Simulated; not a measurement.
BeBr2 built on the fluorite prototype at its r2SCAN geometry, run at 2 levels of theory. Spin-unpolarised throughout. Whether this structure exists isn't addressed.

The r2SCAN0 input:
```yaml
crystal:
  lattice:
    - [0.0, 3.2382839282, 3.2382839282]
    - [3.2382839282, 0.0, 3.2382839282]
    - [3.2382839282, 3.2382839282, 0.0]
  atoms:
    - { symbol: Be, position: [0.0, 0.0, 0.0] }
    - { symbol: Br, position: [0.25, 0.25, 0.25] }
    - { symbol: Br, position: [0.75, 0.75, 0.75] }
kpoints:
  mp_grid: { grid: [6, 6, 6] }
  band_path:
    path:
      - [0.0, 0.0, 0.0]
      - [0.5, 0.0, 0.5]
      - [0.625, 0.25, 0.625]
      - [0.375, 0.375, 0.75]
      - [0.5, 0.5, 0.5]
      - [0.5, 0.25, 0.75]
      - [0.0, 0.5, 0.5]
    npoints: 1
hamiltonian:
  xc: r2scan0
scf:
  occupations: { method: fixed }
  n_extra_bands: 4
output:
  forces: true
  stress: true
  eigenvalues: true
  write_density: true
  write_potential: true
  elf: true
  volumetric_format: npy
```

Main results, then, where recorded, the levels near the gap in eV from the Fermi energy (columns number the bands from 0), one row a point of the path (Γ, X, U, K, L, W, X):
```
Crystal: 3 atoms, lattice volume = 67.916 Å³
Symmetry: 48 space group operations
Space group: Fm-3m (ITA 225)
```
```
Basis set: ecut = 500 eV, 1759 PW (Γ)
k-points: 16 of 216
hybrid outer 1: dexx = +4.548e-3 eV, tail = 1.87e-5 eV
hybrid outer 2: dexx = +4.024e-7 eV, tail = 1.19e-8 eV, Δε = 6.30e-4 eV
hybrid SCF converged: 2 outer / 11 inner (+4 warm-up)
Free energy (F): -5677.913293 eV
Fermi energy:    3.612039 eV
--- Stress (GPa, compression-positive) ---
       -0.755010       0.000000       0.000000
        0.000000      -0.755010       0.000000
        0.000000       0.000000      -0.755010
  P = ⅓ Tr σ = -0.7550 GPa (-7.550 kbar)
```
```tsv
band_3	band_4	band_5	band_6	band_7	band_8	band_9	band_10
-3.977	-3.977	-1.680	-1.680	-1.680	2.144	4.726	4.726
-5.359	-5.359	-0.620	-0.620	0.000	2.775	5.718	8.140
-5.117	-4.980	-1.727	-1.317	-0.202	3.677	6.988	7.193
-5.117	-4.980	-1.727	-1.317	-0.202	3.677	6.988	7.193
-3.623	-3.623	-3.573	-3.033	-3.033	4.861	6.890	6.890
-5.821	-3.432	-3.432	-0.389	-0.263	3.945	6.332	7.354
-5.359	-5.359	-0.620	-0.620	0.000	2.775	5.718	8.140
```

With r2SCAN0 the valence top lies at X and the conduction bottom at Γ, 2.14 eV higher; the smallest vertical gap, at X, is 2.77 eV.

Hartree-Fock. Against the first input these blocks differ (the band path and keys that only write files left aside):
```yaml
hamiltonian:
  xc: hf
```

```
Basis set: ecut = 420 eV, 1363 PW (Γ)
k-points: 16 of 216
hybrid outer 1: dexx = +5.428e-1 eV, tail = 4.00e-3 eV
hybrid outer 2: dexx = +2.528e-4 eV, tail = 2.22e-5 eV, Δε = 1.17e-2 eV
hybrid outer 3: dexx = +1.511e-6 eV, tail = 1.72e-7 eV, Δε = 9.12e-4 eV, ΔF = 2.08e-17 eV/Å
hybrid outer 4: dexx = +1.272e-8 eV, tail = 6.57e-9 eV, Δε = 1.01e-4 eV, ΔF = 1.85e-17 eV/Å
hybrid SCF converged: 4 outer / 18 inner (+5 warm-up)
Free energy (F): -5577.234131 eV
Fermi energy:    1.935588 eV
--- Stress (GPa, compression-positive) ---
        3.768084       0.000000       0.000000
        0.000000       3.768084       0.000000
        0.000000       0.000000       3.768084
  P = ⅓ Tr σ = 3.7681 GPa (37.681 kbar)
```
```tsv
band_3	band_4	band_5	band_6	band_7	band_8	band_9	band_10
-4.763	-4.763	-2.000	-2.000	-2.000	7.244	9.840	9.840
-6.405	-6.405	-0.751	-0.751	0.000	7.694	11.118	13.859
-6.059	-5.951	-1.966	-1.573	-0.241	8.755	12.517	12.640
-6.059	-5.951	-1.966	-1.573	-0.241	8.755	12.517	12.640
-4.314	-4.314	-4.101	-3.610	-3.610	10.124	12.409	12.409
-6.943	-4.044	-4.044	-0.481	-0.308	9.110	11.546	12.950
-6.405	-6.405	-0.751	-0.751	0.000	7.694	11.118	13.859
```

Hartree-Fock gives an indirect gap of 7.24 eV, from X to Γ; the least direct gap is 7.69 eV at X. The mean pressure is +3.8 GPa (compression positive), so Hartree-Fock would enlarge the cell's volume. (The program warns that its thresholds are loose for a hybrid's stress.)

Totals of different functionals can't be compared.

Spin-orbit coupling is left out.

Timing: 5 timed runs behind this (inputs of 3 atoms) needed 7.8 s to 3.6 min of wall time each (median 36 s), on 2 threads of Intel Xeon at 2.5 GHz (Skylake/Cascade Lake). Of these: r2SCAN relaxation, 32 s; r2SCAN0 single point, 3.6 min. Launch command: `dft run input.yaml --threads 2 --pin off --max-ram 2211MiB --backend cpu --events-out ev --progress --plain --runs-dir out`. This isn't a like-for-like benchmark. The hosts were shared, and the program was a development build.
